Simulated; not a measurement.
Zn started on an Al site next to an Al vacancy in wurtzite AlN, 95 atoms, charge 0

All numbers come from an electronic-structure code (PAW, plane waves, no spin–orbit coupling) at the single k point (¼, ¼, ¼) without its symmetry partners. The atoms were relaxed with PBEsol in a fixed cell; other functionals are single points on those atoms unless said otherwise. The valence top and gap of the host come from its small cell on a dense mesh, with the band extrema sought between the mesh points, lined up by the mean potential, PBEsol gap 4.09 eV, HSE06 gap 5.54 eV.

Relaxed structure:

```
Al N Zn
1.0
     9.34145    0.00000    0.00000
     0.00000   10.78657    0.00000
     0.00000    0.00000    9.96706
Al N Zn
46 48 1
Cartesian
  1.5217 0.8918 2.5029
  1.5447 0.8938 7.4590
  9.3256 3.5720 2.5064
  9.3311 3.5947 7.4557
  4.7033 0.8949 2.5029
  4.6779 0.8946 7.4558
  3.0981 3.5876 7.4364
  1.5703 6.3310 2.5007
  1.5566 6.3062 7.4567
  9.3336 8.9916 2.4837
  9.3391 8.9879 7.4666
  7.7827 0.8931 2.4836
  7.7859 0.8957 7.4671
  6.2481 3.5670 2.5090
  6.2426 3.5864 7.4463
  4.6636 6.3413 2.5082
  4.6701 6.3195 7.4437
  3.1120 9.0071 2.4802
  3.1122 8.9988 7.4659
  7.7842 6.2892 2.4767
  7.7828 6.2947 7.4626
  6.2360 8.9939 2.4855
  6.2299 8.9927 7.4620
  9.3367 1.8016 4.9783
  9.3409 1.8012 9.9509
  3.1100 1.7481 4.9590
  3.1135 1.8042 9.9377
  1.5211 4.5213 4.9627
  1.5620 4.4953 9.9332
  9.3322 7.1968 4.9731
  0.0029 7.1897 9.9531
  6.2404 1.7916 4.9770
  6.2289 1.7978 9.9461
  4.6762 4.5017 9.8979
  3.1151 7.2124 4.9756
  3.1141 7.2004 9.9472
  1.5465 9.8811 4.9766
  1.5553 9.8939 9.9526
  7.7784 4.4977 4.9700
  7.7880 4.4953 9.9464
  6.2332 7.2039 4.9686
  6.2293 7.1952 9.9462
  4.6761 9.8773 4.9715
  4.6721 9.8945 9.9517
  7.7906 9.8899 4.9771
  7.7857 9.8871 9.9512
  9.3323 1.7952 1.8903
  9.3366 1.7988 6.8754
  3.1111 1.5935 1.8395
  3.1093 1.7832 6.8791
  1.3806 4.6022 1.8338
  1.5448 4.5035 6.8826
  9.3385 7.2002 1.8885
  9.3372 7.1947 6.8734
  6.2330 1.7898 1.8814
  6.2332 1.7893 6.8756
  4.8789 4.6231 1.7993
  4.6657 4.4972 6.9813
  3.1111 7.2114 1.8821
  3.1070 7.2073 6.8744
  1.5448 9.8845 1.8875
  1.5513 9.8863 6.8766
  7.7898 4.4948 1.8803
  7.7867 4.5018 6.8709
  6.2386 7.2059 1.8788
  6.2364 7.2007 6.8714
  4.6787 9.8857 1.8888
  4.6714 9.8854 6.8724
  7.7856 9.8883 1.8862
  7.7877 9.8891 6.8783
  1.5370 0.8837 4.3907
  1.5504 0.9022 9.3563
  9.3358 3.5954 4.3912
  0.0012 3.5932 9.3527
  4.6836 0.8878 4.3920
  4.6742 0.9024 9.3540
  3.0518 3.5580 4.5808
  3.1119 3.5953 9.3662
  1.5544 6.3136 4.3916
  1.5607 6.2995 9.3553
  9.3376 8.9862 4.3826
  0.0008 8.9883 9.3670
  7.7950 0.8869 4.3824
  7.7872 0.8977 9.3675
  6.3146 3.5401 4.3675
  6.2422 3.5876 9.3474
  4.6702 6.4092 4.3688
  4.6696 6.3143 9.3453
  3.1037 9.0111 4.3802
  3.1129 9.0004 9.3672
  7.7858 6.2945 4.3775
  7.7868 6.2934 9.3647
  6.2418 9.0039 4.3820
  6.2282 8.9949 9.3630
  4.6702 4.5030 4.9317
```

Chemical potentials μ are those of reference phases of the elements at zero temperature by the same functional (the usual solids, diamond for C, grey Sn, and the molecules H2, N2, O2, F2, Cl2, Br2 and S8).

```
functional  E(defect) − E(host) − Σ nμ + q·E_VBM (eV)  monopole (eV)  alignment (eV)  formation energy at E_F = VBM (eV)  moment (μB)            wall time, shared host
    PBEsol                                      14.11           0.00            0.00                               14.11          2.0  24 s on NVIDIA H100 (relaxation)
```

(1) Estimate the formation energy and moment that HSE06 gives on these atoms.

HSE06 one-electron levels near the gap (the ten most localised at most), from the host's valence top:

```csv
level (eV),spin,filling,atoms sharing it,element of the atom with most weight
-0.10,up,1.00,13.6,N
0.08,down,1.00,9.8,N
0.15,up,1.00,8.5,N
0.21,down,1.00,9.1,N
0.34,up,1.00,6.5,N
0.37,down,1.00,7.2,N
1.67,down,0.00,4.3,N
1.98,up,0.00,2.1,N
2.40,down,0.00,3.1,N
2.89,down,0.00,2.9,N
```

PBEsol tends to spread a hole over several anions where a hybrid would trap it on one, and single points on PBEsol atoms lack that distortion.

All elements are taken at their own reference at once; growth conditions shift these energies, within the limits that competing phases set.

One k point and a cell of this size can leave errors of several tenths of an eV in such numbers.

Results:

(1) 14.45 eV at E_F = VBM, moment 2.0 (absolute 4.2) μB.

The four empty gap levels account for the four holes expected when an Al vacancy, a triple acceptor, sits beside Zn on an Al site, a single acceptor. Three are spin-down and one is spin-up, which gives the net moment of 2.0 μB. The absolute moment of 4.2 μB shows that this is not simply two unpaired electrons with the rest paired, but spin density of both signs, probably three holes aligned and one opposed.

The holes have mainly nitrogen character because removing Al leaves N 2p dangling bonds without the attraction of a trivalent cation, while Zn keeps its filled d shell and supplies one electron fewer than Al. The empty levels lie from the lower part to the middle of the HSE06 gap, which suggests a deep acceptor complex rather than a source of mobile holes. The large formation energy reflects the loss of strong, polar Al–N bonding at two cation sites. Without the separated defects, it does not show whether Zn and the vacancy bind.
